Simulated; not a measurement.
## Ge started on a Si site next to a Si vacancy in zincblende SiC, 63 atoms, charge 0

All numbers come from an electronic-structure code (PAW, plane waves, no spin–orbit coupling) at the single k point (¼, ¼, ¼) without its symmetry partners. The atoms were relaxed with PBEsol in a fixed cell; other functionals are single points on those atoms unless said otherwise. The valence top and gap of the host come from its small cell on a dense mesh, with the band extrema sought between the mesh points, lined up by the mean potential, PBEsol gap 1.24 eV, r²SCAN gap 1.71 eV.

Relaxed structure:

```
Si Ge C
1.0
     8.71371    0.00000    0.00000
     0.00000    8.71371    0.00000
     0.00000    0.00000    8.71371
Si Ge C
30 1 32
Direct
  0.99948 0.99948 0.99954
  0.00009 0.00013 0.49916
  0.99901 0.49984 0.00048
  0.00109 0.49856 0.50192
  0.49923 0.99931 0.00048
  0.49863 0.00042 0.50371
  0.49962 0.50002 0.99911
  0.24933 0.24953 0.00000
  0.24953 0.74977 0.99961
  0.24819 0.75077 0.49972
  0.74966 0.25076 0.99955
  0.75104 0.24846 0.49976
  0.74951 0.74986 0.00029
  0.75045 0.75046 0.50162
  0.24671 0.99938 0.24954
  0.25095 0.99974 0.75026
  0.24955 0.50029 0.24848
  0.24666 0.49978 0.75170
  0.74974 0.99986 0.25033
  0.75012 0.99943 0.75005
  0.75079 0.49924 0.24874
  0.75023 0.49987 0.75106
  0.99960 0.24865 0.24973
  0.00115 0.25176 0.74899
  0.99925 0.74949 0.24972
  0.99931 0.75024 0.75012
  0.49903 0.25209 0.24927
  0.49939 0.24676 0.75178
  0.49875 0.75092 0.24888
  0.49983 0.74997 0.75143
  0.49824 0.49880 0.49917
  0.12413 0.12462 0.12435
  0.11477 0.11309 0.63597
  0.12375 0.62616 0.12351
  0.12453 0.62562 0.62574
  0.62532 0.12381 0.12427
  0.62554 0.12483 0.62586
  0.62458 0.62497 0.12527
  0.62921 0.62929 0.62975
  0.37496 0.37565 0.12433
  0.38178 0.38167 0.64232
  0.37446 0.87494 0.12431
  0.37496 0.87401 0.62594
  0.87429 0.37473 0.12389
  0.87458 0.37515 0.62544
  0.87451 0.87501 0.12521
  0.87470 0.87492 0.62528
  0.38560 0.11319 0.36344
  0.37490 0.12376 0.87676
  0.37030 0.62950 0.37068
  0.37462 0.62561 0.87578
  0.87514 0.12422 0.37499
  0.87445 0.12459 0.87546
  0.87413 0.62522 0.37489
  0.87494 0.62517 0.87579
  0.11406 0.38581 0.36252
  0.12373 0.37531 0.87677
  0.12356 0.87474 0.37487
  0.12450 0.87413 0.87592
  0.62933 0.37087 0.37101
  0.62524 0.37493 0.87549
  0.62489 0.87450 0.37482
  0.62487 0.87534 0.87594
```

Chemical potentials μ are those of reference phases of the elements at zero temperature by the same functional (the usual solids, diamond for C, grey Sn, and the molecules H2, N2, O2, F2, Cl2, Br2 and S8).

```csv
functional,E(defect) − E(host) − Σ nμ + q·E_VBM (eV),monopole (eV),alignment (eV),formation energy at E_F = VBM (eV),moment (μB),"wall time, shared host"
PBEsol,9.45,0.00,0.00,9.45,2.0,4.4 s on NVIDIA GB200 (relaxation)
r²SCAN,9.04,0.00,0.00,9.04,2.0 (absolute 3.8),4.4 s on NVIDIA GB200
```

r²SCAN one-electron levels near the gap (the ten most localised at most), from the host's valence top:

```csv
level (eV),spin,filling,atoms sharing it,element of the atom with most weight
-0.25,up,1.00,38.4,spread
-0.23,down,1.00,42.3,spread
-0.20,down,1.00,45.2,spread
0.17,up,1.00,10.3,C
1.13,down,0.00,10.9,C
1.46,up,0.00,3.5,C
1.83,down,0.00,5.2,C
```

All elements are taken at their own reference at once; growth conditions shift these energies, within the limits that competing phases set.

One k point and a cell of this size can leave errors of several tenths of an eV in such numbers.
